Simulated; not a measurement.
# NiO: two electronic states of one cell

Aim: solve NiO (a cell made from a known one by substitution) from each of its saved states, at one geometry and mesh, and see which is lowest and how they differ.

Method: DFT, r2SCAN, with U_eff = 2.04 eV on Ni d, plane waves, PAW.

### 1 The structure

Cell: a = 3.012 Å, b = 3.037 Å, c = 3.092 Å, α = 60.43°, β = 58.94°, γ = 61.87°. First neighbours, in Å: O1: 4 Ni at 1.62 to 2.05; Ni2: 4 O at 1.62 to 2.05.

Coordinates:

```
CELL_PARAMETERS angstrom
0.00555 2.18603 2.07198
2.18473 -0.03192 2.10945
2.16654 2.20532 -0.01373
ATOMIC_POSITIONS crystal
O 0.24515 0.23095 0.23273
Ni 0.04816 0.03908 0.87760
```

The states: A, Ni2 up (collinear spin); B, no atom with a moment over 0.3 μB (no spin polarisation). Each run reads its own saved solution as saved_state.

### 2 State A: the run

Contents of input.yaml:

```yaml
crystal:
  lattice:
    - [0.005549, 2.186031, 2.071981]
    - [2.184732, -0.031924, 2.109454]
    - [2.166543, 2.205315, -0.013734]
  atoms:
    - { symbol: O, position: [0.245154, 0.230955, 0.232731] }
    - { symbol: Ni, position: [0.048165, 0.039079, 0.877598] }
kpoints:
  mp_grid: { grid: [7, 7, 7], shift: [0.0, 0.0, 0.0] }
magnetization:
  spin_polarized: true
scf:
  occupations: { method: fermi_dirac }
  lower_state_search: "off"
  max_iter: 200
hamiltonian:
  pseudopotentials: { kind: paw }
  xc: r2scan
  hubbard:
    projectors: all-electron-ortho-atomic
    sites: [{ species: Ni, l: d, u_eff: 2.04 }]
    double_counting: amf
basis:
  ecutwfc: 500
  fft_grid_basis: typed
output:
  forces: true
  stress: true
  eigenvalues: true
  bader: true
  populations: true
  elf: true
  write_potential: true
  volumetric_format: npy
  dos:
    e_range: [-12, 8]
    de: 0.05
    projected: { site_lists: { Ni: [Ni], O: [O] } }
checkpoint:
  read: saved_state
```

Output:

```text
Warning: RAYON_NUM_THREADS=1 ignored (pool sized by the plan → 1); use --threads N
O: projections on atomic orbitals take those of the free atom [He] 2s2 2p4, of charge +0.00 (hamiltonian.pseudopotentials.projection_atoms); the dataset's partial waves leave at most 1.9e-8 of an orbital's norm unspanned inside its sphere
Ni: projections on atomic orbitals take those of the free atom [Ne] 3s2 3p6 3d8 4s2, of charge +0.00 (hamiltonian.pseudopotentials.projection_atoms); the dataset's partial waves leave at most 1.6e-6 of an orbital's norm unspanned inside its sphere
band count auto-derived: 17 (N_el = 24.0; filled up to band 12; 16 by the electrons, moments and atoms)
Engine: dft, aarch64-unknown-linux-gnu
Pseudopotentials: kind: paw
Pseudopotential: O, paw, valence charge 6, recommended cutoff 500 eV (meta_gga), O.paw
Pseudopotential: Ni, paw, valence charge 18, recommended cutoff 500 eV (meta_gga), Ni.paw
Functional definition: r2SCAN
  parameter k0 = 0.174
  parameter k1 = 0.065
  parameter a1 = 4.9479
  exchange = r2scan_x(k0 = k0, k1 = k1, a1 = a1)
  correlation = r2scan_c
Crystal: 2 atoms, lattice volume = 20.157 Å³
Basis set: ecut = 500 eV, 527 PW (Γ), exchange–correlation on 96×96×96 points (64 copies of the dense FFT grid, shifted against one another)
Bands: 17, of which v1, the nominal top of the filled ones, is band 12 counted from 1 (11 counted from 0)
Symmetry: 1 space group operations
Space group: P1 (ITA 1), of the structure as read, at distance tolerance 2.7e-5 Å
k-points: 172 of 343 (time reversal used)
Non-local potential: O, projectors of the file, l = 0: 2, l = 1: 2, l = 2: 1
Non-local potential: Ni, projectors of the file, l = 0: 3, l = 1: 2, l = 2: 3, l = 3: 1
PAW form: soft (Blöchl's): semilocal exchange-correlation on the pseudo side does not see the compensation charge
PAW frozen core: O, regenerated for the run's functional (the file was generated under x = pbe(κ = 0.804, μ = 0.2195149727645171), c = pbe(β = 0.06672455060314922))
PAW frozen core: Ni, regenerated for the run's functional (the file was generated under x = pbe(κ = 0.804, μ = 0.2195149727645171), c = pbe(β = 0.06672455060314922))
PAW one-centre angular grid: O, 302 points (default); XC on 160 Gauss nodes
PAW one-centre angular grid: Ni, 590 points (default); XC on 160 Gauss nodes
Initial density: read from a saved state, or passed on in memory by an earlier SCF of this step, an earlier step, the calling program or the single point that the run made first
Initial wavefunctions: pseudopotential atomic-orbital guess
Functional: x = r2scan, c = r2scan; τ floored in thin density (d = 2e-4 eV/Å³)
iter 1 solved again at ethr=1.11e-4 eV; its pass at ethr=3.10e-3 eV (dr2=2.66e-2 eV) is discarded
SCF iter   1: F=-6412.673047 eV  HF=-6411.815857 eV  |F-HF|=8.57e-1  |Δ(HF+E_count)|=         —  Δρ=5.01e-2 (↑1.16e-2 ↓5.01e-2)  dr2=2.67e-2  dr2_τ=2.92e-3  dr2_m=1.46e-1  M=2.000 μB ∫|m|=2.059 μB  β_m=0.30  ethr=1.11e-4  ⟨swp⟩=1.1  Hψ=37413  notcnv=0
preconditioner: auto → none  [metal: Δε(μ)=0.246 eV  Ē_g=15.931 eV  σ=0.100 eV  W_gap=0.47  n_scr=8 (ndim 8)  ℏωp=33.1 eV  f_vac=0.051  D(μ)=0.16/eV (n_scr^D=0)]
SCF iter   2: F=-6412.706223 eV  HF=-6412.092709 eV  |F-HF|=6.14e-1  |Δ(HF+E_count)|=   2.77e-1  Δρ=3.55e-2 (↑8.30e-3 ↓3.55e-2)  dr2=1.42e-2  dr2_τ=2.95e-1  dr2_m=7.32e-2  M=2.000 μB ∫|m|=2.021 μB  β_m=0.61  ethr=1.11e-4  ⟨swp⟩=2.6  Hψ=13263  notcnv=0
SCF iter   3: F=-6412.696722 eV  HF=-6412.725545 eV  |F-HF|=2.88e-2  |Δ(HF+E_count)|=   6.33e-1  Δρ=1.27e-2 (↑8.56e-3 ↓1.27e-2)  dr2=4.72e-2  dr2_τ=8.86e-4  dr2_m=2.21e-3  M=2.000 μB ∫|m|=2.017 μB  β_m=0.48  ethr=5.91e-5  ⟨swp⟩=2.7  Hψ=13640  notcnv=0
SCF iter   4: F=-6412.726848 eV  HF=-6412.728675 eV  |F-HF|=1.83e-3  |Δ(HF+E_count)|=   3.13e-3  Δρ=3.43e-3 (↑1.65e-3 ↓3.43e-3)  dr2=3.39e-3  dr2_τ=1.61e-4  dr2_m=3.53e-4  M=2.000 μB ∫|m|=2.016 μB  β_m=0.43  ethr=5.91e-5  ⟨swp⟩=2.0  Hψ=13582  notcnv=0
SCF iter   5: F=-6412.728006 eV  HF=-6412.728626 eV  |F-HF|=6.20e-4  |Δ(HF+E_count)|=   4.88e-5  Δρ=2.65e-3 (↑4.43e-4 ↓2.65e-3)  dr2=1.13e-3  dr2_τ=1.10e-5  dr2_m=2.57e-4  M=2.000 μB ∫|m|=2.017 μB  β_m=0.39  ethr=1.41e-5  ⟨swp⟩=1.4  Hψ=9846  notcnv=0
SCF iter   6: F=-6412.728536 eV  HF=-6412.728544 eV  |F-HF|=7.93e-6  |Δ(HF+E_count)|=   8.14e-5  Δρ=1.51e-3 (↑2.79e-4 ↓1.51e-3)  dr2=2.41e-4  dr2_τ=5.18e-6  dr2_m=1.33e-4  M=2.000 μB ∫|m|=2.017 μB  β_m=0.70  ethr=4.71e-6  ⟨swp⟩=1.7  Hψ=8380  notcnv=0
SCF iter   7: F=-6412.728660 eV  HF=-6412.728658 eV  |F-HF|=1.95e-6  |Δ(HF+E_count)|=   1.14e-4  Δρ=1.40e-4 (↑1.40e-4 ↓1.07e-4)  dr2=9.43e-7  dr2_τ=1.11e-7  dr2_m=2.41e-6  M=2.000 μB ∫|m|=2.018 μB  β_m=0.85  ethr=1.00e-6  ⟨swp⟩=2.1  Hψ=9877  notcnv=0
SCF iter   8: F=-6412.728660 eV  HF=-6412.728660 eV  |F-HF|=2.08e-7  |Δ(HF+E_count)|=   2.18e-6  Δρ=7.23e-5 (↑3.16e-5 ↓7.23e-5)  dr2=3.10e-7  dr2_τ=2.66e-8  dr2_m=4.60e-7  M=2.000 μB ∫|m|=2.018 μB  β_m=0.92  ethr=3.93e-9  ⟨swp⟩=2.0  Hψ=10140  notcnv=0
SCF iter   9: F=-6412.728661 eV  HF=-6412.728661 eV  |F-HF|=1.04e-8  |Δ(HF+E_count)|=   6.06e-7  Δρ=3.97e-5 (↑5.14e-6 ↓3.97e-5)  dr2=1.63e-7  dr2_τ=3.73e-9  dr2_m=8.11e-8  M=2.000 μB ∫|m|=2.018 μB  β_m=0.96  ethr=1.29e-9  ⟨swp⟩=2.0  Hψ=8600  notcnv=0
SCF iter  10: F=-6412.728661 eV  HF=-6412.728661 eV  |F-HF|=4.94e-8  |Δ(HF+E_count)|=   3.18e-7  Δρ=1.43e-5 (↑3.28e-6 ↓1.43e-5)  dr2=6.27e-9  dr2_τ=2.41e-10  dr2_m=1.08e-8  M=2.000 μB ∫|m|=2.019 μB  ethr=4.17e-10  ⟨swp⟩=9.0  Hψ=42035  notcnv=0
SCF 1 converged in 10 iterations: F = -6412.728661 eV  dr2 = 6.27e-9
SCF converged after 10 iterations
Magnetization: 1.9997 μB (12.9998 up, 11.0002 down)
Absolute magnetization: 2.0178 μB (∫|ρ↑−ρ↓|, with the PAW one-centre terms)
Spin contamination: 0.0046 ħ² per cell (⟨S²⟩ above its minimum at these occupations)
Per-site moments (μB) at R_I (Å): [(0.21225326950270929, 0.6683008258438953), (1.5320793733684552, 0.6683008258438953)]
Free energy (F): -6412.728661 eV
Harris-Foulkes:  -6412.728661 eV  (|F-HF|=4.94e-8)
Internal energy: -6412.721832 eV  (E = F + TS)
E sigma→0 (E₀):  -6412.725247 eV
Entropy (-TS):   -0.006829 eV (-3.414 meV/atom)
Fermi energy:    13.651749 eV
--- Per-component energies (eV) ---
  E_band       = -414.899051
  E_kinetic    = 454.199268
  E_local      = -4396.100294  (includes V_loc(G=0)·N_el)
  E_nonlocal   = 690.898604
  E_hartree    = 1816.409000
  E_xc         = -151.226386
  E_vxc        = -220.530789  (∫ρ·V_xc dr)
  E_hubbard    = -0.778242  (on-site DFT+U / exact-exchange correction)
  E_vhub       = -1.556497  (the Hubbard potential's part of the band-sum identity)
  E_paw        = -1801.768841  (= ΣΔE_a)
  E_vpaw       = -589.476054  (= ΣTr[D̂ρ^β])
  E_aug_tail   = 0.001291  (compensation charges beyond the density's cutoff)
  E_vtau       = 14.848902  (kinetic-family band-sum trace: ∫τ·v_τ [+ j·A + Jᵃ·Aᵃ] dr)
  E_ewald      = -3024.024224
  E_core_change = -0.332010  (= ΣΔE_core)
  E_smearing   = -0.006829  (= −TS)
  E_closure    = -0.000000  (closes the sum)
  Σ components = -6412.728661   (vs F -6412.728661, Δ=0.00e0)
DFT+U double counting: amf (around mean field; hamiltonian.hubbard.double_counting)
--- Forces (eV/Å), atoms counted from 1 ---
  atom   1  O     -3.34052608    -3.85231974     3.66328450
  atom   2  Ni     3.34046655     3.85229407    -3.66327703
  max |Σ_I F_I| component: 5.95e-5 eV/Å
--- Stress (GPa, compression-positive) ---
       49.899878      46.539446     -27.453229
       46.538432      55.702531     -27.026060
      -27.449694     -27.019923      32.734387
  P = ⅓ Tr σ = 46.1123 GPa (461.123 kbar)
--- Band table (eV; the first three rows and the last of 344) ---
  k-point 0 ↑: bands = ["-96.9321", "-56.0617", "-55.7803", "-55.6069", "-9.0636", "4.9417", "5.2474", "5.6755", "9.0412", "9.2220", "11.8469", "12.2805", "12.9763", "14.6811", "28.1387", "28.7818", "29.0122"]
  k-point 1 ↑: bands = ["-96.9317", "-56.0656", "-55.7820", "-55.6076", "-8.8996", "4.7575", "5.5135", "5.8343", "8.8706", "9.1024", "11.7333", "11.8521", "12.4598", "15.4183", "26.8083", "28.3928", "29.1642"]
  k-point 2 ↑: bands = ["-96.9309", "-56.0745", "-55.7857", "-55.6092", "-8.5176", "4.5725", "6.1258", "6.2526", "8.5255", "8.8128", "10.3624", "11.5130", "11.5992", "17.1786", "24.1210", "27.8145", "29.4394"]
  k-point 171 ↓: bands = ["-93.8114", "-52.9205", "-52.8576", "-52.7665", "-7.6267", "5.4021", "6.0967", "7.2849", "9.5359", "10.1143", "12.5150", "14.2039", "15.6431", "20.8708", "21.5524", "26.0187", "28.9000"]
Occupation matrices written to <dir>
--- Löwdin populations: 2 sites ---
  site symbol       q [e]    m [muB]
     0      O      7.0806     0.3279
     1     Ni     16.7643     1.6652
  spilling = 0.006462 (of n_electrons = 24.000000)
--- Bader charges: 2 sites ---
  site symbol  charge [e]  shift [e]    m [muB]
     0      O     -1.2502     0.0107     0.2600
     1     Ni      1.2502     0.0107     1.7397
  estimated error of the sums over rays = 4.6e-4 e
```

Run time: 66 s. Hardware: 1 thread of an Arm CPU, shared host; peak memory 0.57 GiB.

### 3 State A: levels and charges

Counts of states in windows (eV from the Fermi level; tetrahedra), total and projected:

```csv
from,to,total,up,down,Ni d,O p
-9.0,-8.0,2.60,1.63,0.97,0.92,1.50
-8.0,-7.0,1.60,0.98,0.62,0.62,0.91
-7.0,-6.0,1.25,0.24,1.01,0.41,0.79
-6.0,-5.0,1.06,0.66,0.40,0.70,0.33
-5.0,-4.0,1.98,1.63,0.34,1.81,0.12
-4.0,-3.0,2.58,0.93,1.66,2.08,0.42
-3.0,-2.0,1.57,1.07,0.50,0.91,0.58
-2.0,-1.0,0.95,0.61,0.33,0.49,0.40
-1.0,0.0,0.26,0.09,0.17,0.13,0.11
0.0,1.0,0.92,0.00,0.92,0.80,0.07
1.0,2.0,0.90,0.02,0.88,0.66,0.16
2.0,3.0,0.26,0.06,0.20,0.14,0.06
3.0,4.0,0.19,0.10,0.09,0.03,0.04
```

On the mesh the valence top lies at -0.06 eV and the conduction bottom at 0.24 eV on this scale.

Gathered by element (positive charge: electrons given up): Löwdin charges also hold the electrons that the projection spills.

```csv
element,atoms,Bader charge (e),Bader volume (Å³),Löwdin charge (e),"Bader moment, size (μB)"
O,1,-1.25,10.6,-1.08,0.26
Ni,1,+1.25,9.5,+1.24,1.74
```

Löwdin charges rest on a small set of atomic orbitals that misses 0.6 % of the electrons, so they need not add up to the cell's charge and can differ from Bader's even in sign.

Occupation eigenvalues of the Hubbard shells:

```csv
atom,shell,spin,eigenvalues
Ni2,d,up,0.97 0.99 0.99 1.00 1.00
Ni2,d,down,0.16 0.19 0.94 0.98 0.99
```

The main site moments: Ni2 up.

### 4 State B: the run

input.yaml: that of step 2 with these lines changed.

```diff
@@ -11,3 +11,3 @@
 magnetization:
-  spin_polarized: true
+  spin_polarized: false
 scf:
```

Output:

```text
Warning: RAYON_NUM_THREADS=1 ignored (pool sized by the plan → 1); use --threads N
O: projections on atomic orbitals take those of the free atom [He] 2s2 2p4, of charge +0.00 (hamiltonian.pseudopotentials.projection_atoms); the dataset's partial waves leave at most 1.9e-8 of an orbital's norm unspanned inside its sphere
Ni: projections on atomic orbitals take those of the free atom [Ne] 3s2 3p6 3d8 4s2, of charge +0.00 (hamiltonian.pseudopotentials.projection_atoms); the dataset's partial waves leave at most 1.6e-6 of an orbital's norm unspanned inside its sphere
Engine: dft, aarch64-unknown-linux-gnu
Pseudopotentials: kind: paw
Pseudopotential: O, paw, valence charge 6, recommended cutoff 500 eV (meta_gga), O.paw
Pseudopotential: Ni, paw, valence charge 18, recommended cutoff 500 eV (meta_gga), Ni.paw
Functional definition: r2SCAN
  parameter k0 = 0.174
  parameter k1 = 0.065
  parameter a1 = 4.9479
  exchange = r2scan_x(k0 = k0, k1 = k1, a1 = a1)
  correlation = r2scan_c
Crystal: 2 atoms, lattice volume = 20.157 Å³
Basis set: ecut = 500 eV, 527 PW (Γ), exchange–correlation on 96×96×96 points (64 copies of the dense FFT grid, shifted against one another)
Bands: 16, of which v1, the nominal top of the filled ones, is band 12 counted from 1 (11 counted from 0)
Symmetry: 1 space group operations
Space group: P1 (ITA 1), of the structure as read, at distance tolerance 2.7e-5 Å
k-points: 172 of 343 (time reversal used)
Non-local potential: O, projectors of the file, l = 0: 2, l = 1: 2, l = 2: 1
Non-local potential: Ni, projectors of the file, l = 0: 3, l = 1: 2, l = 2: 3, l = 3: 1
PAW form: soft (Blöchl's): semilocal exchange-correlation on the pseudo side does not see the compensation charge
PAW frozen core: O, regenerated for the run's functional (the file was generated under x = pbe(κ = 0.804, μ = 0.2195149727645171), c = pbe(β = 0.06672455060314922))
PAW frozen core: Ni, regenerated for the run's functional (the file was generated under x = pbe(κ = 0.804, μ = 0.2195149727645171), c = pbe(β = 0.06672455060314922))
PAW one-centre angular grid: O, 302 points (default); XC on 160 Gauss nodes
PAW one-centre angular grid: Ni, 590 points (default); XC on 160 Gauss nodes
Initial density: read from a saved state, or passed on in memory by an earlier SCF of this step, an earlier step, the calling program or the single point that the run made first
Initial wavefunctions: pseudopotential atomic-orbital guess
Functional: x = r2scan, c = r2scan; τ floored in thin density (d = 2e-4 eV/Å³)
iter 1 solved again at ethr=4.26e-5 eV; its pass at ethr=3.10e-3 eV (dr2=1.02e-2 eV) is discarded
SCF iter   1: F=-6412.026050 eV  HF=-6411.724295 eV  |F-HF|=3.02e-1  |Δ(HF+E_count)|=         —  Δρ=2.94e-2  dr2=1.02e-2  dr2_τ=9.05e-3  ethr=4.26e-5  ⟨swp⟩=1.8  Hψ=18076  notcnv=0
preconditioner: auto → LDOS  [metal: Δε(μ)=0.010 eV  Ē_g=13.743 eV  σ=0.100 eV  W_gap=0.02  n_scr=8 (ndim 8)  ℏωp=33.1 eV  f_vac=0.032  D(μ)=2.48/eV (n_scr^D=28)  β→1.0]
SCF iter   2: F=-6412.033716 eV  HF=-6412.032920 eV  |F-HF|=7.96e-4  |Δ(HF+E_count)|=   3.09e-1  Δρ=3.49e-3  dr2=6.08e-4  dr2_τ=1.93e-4  ethr=4.26e-5  ⟨swp⟩=2.3  Hψ=6254  notcnv=0
SCF iter   3: F=-6412.033362 eV  HF=-6412.034274 eV  |F-HF|=9.12e-4  |Δ(HF+E_count)|=   1.35e-3  Δρ=2.83e-3  dr2=7.35e-4  dr2_τ=4.92e-5  ethr=2.53e-6  ⟨swp⟩=2.0  Hψ=5748  notcnv=0
SCF iter   4: F=-6412.034125 eV  HF=-6412.034151 eV  |F-HF|=2.58e-5  |Δ(HF+E_count)|=   1.23e-4  Δρ=1.17e-3  dr2=9.45e-5  dr2_τ=1.05e-5  ethr=2.53e-6  ⟨swp⟩=2.0  Hψ=5413  notcnv=0
SCF iter   5: F=-6412.034169 eV  HF=-6412.034170 eV  |F-HF|=1.50e-6  |Δ(HF+E_count)|=   1.93e-5  Δρ=4.50e-4  dr2=2.05e-5  dr2_τ=2.27e-6  ethr=3.94e-7  ⟨swp⟩=3.0  Hψ=5080  notcnv=0
SCF iter   6: F=-6412.034172 eV  HF=-6412.034178 eV  |F-HF|=5.59e-6  |Δ(HF+E_count)|=   7.30e-6  Δρ=2.57e-4  dr2=8.97e-6  dr2_τ=3.96e-7  ethr=8.53e-8  ⟨swp⟩=2.0  Hψ=4754  notcnv=0
SCF iter   7: F=-6412.034178 eV  HF=-6412.034178 eV  |F-HF|=1.02e-7  |Δ(HF+E_count)|=   3.75e-9  Δρ=1.07e-4  dr2=9.74e-7  dr2_τ=9.61e-8  ethr=3.74e-8  ⟨swp⟩=2.0  Hψ=3965  notcnv=0
SCF iter   8: F=-6412.034178 eV  HF=-6412.034178 eV  |F-HF|=1.80e-8  |Δ(HF+E_count)|=   2.83e-7  Δρ=5.27e-5  dr2=2.21e-7  dr2_τ=2.30e-8  ethr=4.06e-9  ⟨swp⟩=2.0  Hψ=4807  notcnv=0
SCF iter   9: F=-6412.034178 eV  HF=-6412.034178 eV  |F-HF|=8.46e-9  |Δ(HF+E_count)|=   4.76e-8  Δρ=2.57e-5  dr2=4.93e-8  dr2_τ=5.65e-9  ethr=4.17e-10  ⟨swp⟩=8.6  Hψ=18717  notcnv=0
SCF 1 converged in 9 iterations: F = -6412.034178 eV  dr2 = 4.93e-8
SCF converged after 9 iterations
Free energy (F): -6412.034178 eV
Harris-Foulkes:  -6412.034178 eV  (|F-HF|=8.46e-9)
Internal energy: -6411.953045 eV  (E = F + TS)
E sigma→0 (E₀):  -6411.993611 eV
Entropy (-TS):   -0.081133 eV (-40.566 meV/atom)
Fermi energy:    12.756666 eV
--- Per-component energies (eV) ---
  E_band       = -403.977208
  E_kinetic    = 457.020570
  E_local      = -4415.215822  (includes V_loc(G=0)·N_el)
  E_nonlocal   = 695.174296
  E_hartree    = 1832.641217
  E_xc         = -150.578484
  E_vxc        = -219.741500  (∫ρ·V_xc dr)
  E_hubbard    = -0.108703  (on-site DFT+U / exact-exchange correction)
  E_vhub       = -0.217419  (the Hubbard potential's part of the band-sum identity)
  E_paw        = -1806.531147  (= ΣΔE_a)
  E_vpaw       = -601.129931  (= ΣTr[D̂ρ^β])
  E_aug_tail   = 0.001262  (compensation charges beyond the density's cutoff)
  E_vtau       = 14.856087  (kinetic-family band-sum trace: ∫τ·v_τ [+ j·A + Jᵃ·Aᵃ] dr)
  E_ewald      = -3024.024224
  E_core_change = -0.332010  (= ΣΔE_core)
  E_smearing   = -0.081133  (= −TS)
  E_closure    = 0.000000  (closes the sum)
  Σ components = -6412.034178   (vs F -6412.034178, Δ=0.00e0)
DFT+U double counting: amf (around mean field; hamiltonian.hubbard.double_counting)
--- Forces (eV/Å), atoms counted from 1 ---
  atom   1  O     -2.50847397    -2.60380686     2.87329927
  atom   2  Ni     2.50859764     2.60374938    -2.87316199
  max |Σ_I F_I| component: 1.37e-4 eV/Å
--- Stress (GPa, compression-positive) ---
       23.903397      25.798668     -17.377462
       25.798727      25.414056     -17.684660
      -17.377505     -17.684776      16.744868
  P = ⅓ Tr σ = 22.0208 GPa (220.208 kbar)
--- Band table (eV; the first three rows and the last of 172) ---
  k-point 0: bands = ["-94.6216", "-54.0810", "-53.3766", "-53.2270", "-9.5095", "5.2098", "6.1192", "6.5780", "10.2379", "10.6219", "12.8577", "13.3860", "14.0515", "15.3748", "28.4743", "29.0446"]
  k-point 1: bands = ["-94.6212", "-54.0862", "-53.3778", "-53.2278", "-9.3511", "4.9736", "6.3229", "6.6636", "10.1952", "10.5349", "12.6378", "13.2519", "13.6901", "15.8048", "26.9988", "28.7139"]
  k-point 2: bands = ["-94.6203", "-54.0980", "-53.3806", "-53.2295", "-8.9822", "4.6144", "6.7735", "6.8473", "10.2822", "10.4134", "11.4275", "12.8073", "12.9888", "17.3337", "24.2625", "28.1986"]
  k-point 171: bands = ["-94.6194", "-54.0905", "-53.3965", "-53.2335", "-8.6565", "4.8394", "5.5589", "6.2103", "10.3136", "10.9161", "11.5599", "12.7473", "13.3124", "20.4065", "20.9528", "25.7358"]
Occupation matrices written to <dir>
--- Löwdin populations: 2 sites ---
  site symbol       q [e]
     0      O      6.8252
     1     Ni     17.0268
  spilling = 0.006167 (of n_electrons = 24.000000)
--- Bader charges: 2 sites ---
  site symbol  charge [e]  shift [e]
     0      O     -1.0521     0.0109
     1     Ni      1.0521     0.0109
  estimated error of the sums over rays = 3.9e-4 e
```

Wall time 43 s (1 thread of an Arm CPU, shared host); peak memory 0.48 GiB.

### 5 What state B looks like

States per cell by energy window, from dos.tsv and pdos.tsv (tetrahedra; eV from the Fermi level):

```csv
from,to,total,Ni d,O p
-8.0,-7.0,2.38,0.54,1.67
-7.0,-6.0,2.42,0.67,1.69
-6.0,-5.0,0.69,0.13,0.55
-5.0,-4.0,0.00,0.00,0.00
-4.0,-3.0,0.00,0.00,0.00
-3.0,-2.0,3.24,3.09,0.07
-2.0,-1.0,2.17,1.94,0.16
-1.0,0.0,2.57,1.98,0.48
0.0,1.0,1.92,1.23,0.59
1.0,2.0,0.09,0.05,0.04
2.0,3.0,0.01,0.00,0.00
3.0,4.0,0.13,0.02,0.02
4.0,5.0,0.20,0.02,0.03
```

By element, from the tables in the log (a charge is positive for electrons lost): Löwdin charges also hold the electrons that the projection spills.

```csv
element,atoms,Bader charge (e),Bader volume (Å³),Löwdin charge (e)
O,1,-1.05,10.3,-0.83
Ni,1,+1.05,9.9,+0.97
```

Löwdin charges rest on a small set of atomic orbitals that misses 0.6 % of the electrons, so they need not add up to the cell's charge and can differ from Bader's even in sign.

Eigenvalues of the corrected shells' occupation matrices:

```csv
atom,shell,spin,eigenvalues
Ni2,d,each,0.70 0.77 0.84 0.96 0.97
```

### 6 The states side by side

```csv
state,free energy (meV/atom),largest site moment (μB),size of the net moment (μB/cell),gap (eV),pressure (GPa),largest force (eV/Å),SCF cycles
A,0.0,1.53,2.00,0.30,46.1,6.28,10
B,347.2,–,–,metal,22.0,4.62,9
```

**Reading.** State A lies lowest, 347.2 meV per atom under state B. They differ in kind: A is gapped, B is a metal. The atoms are far from rest (forces to 6.3 eV/Å), so order and character hold for this geometry alone. At the same volume their pressures differ by 24.1 GPa, the state with the larger moments having the higher pressure, so it wants the larger volume. Not all runs allow spin: where it is off, the gap in energy is mostly the cost of forbidding moments, not two ends of one search.

Keep in mind: a band edge lies within two smearing widths of the Fermi level; atoms or cell far from equilibrium; gaps of Fe, Co and Ni magnets can come out low on these datasets; the k mesh is coarse for a cell without a gap.
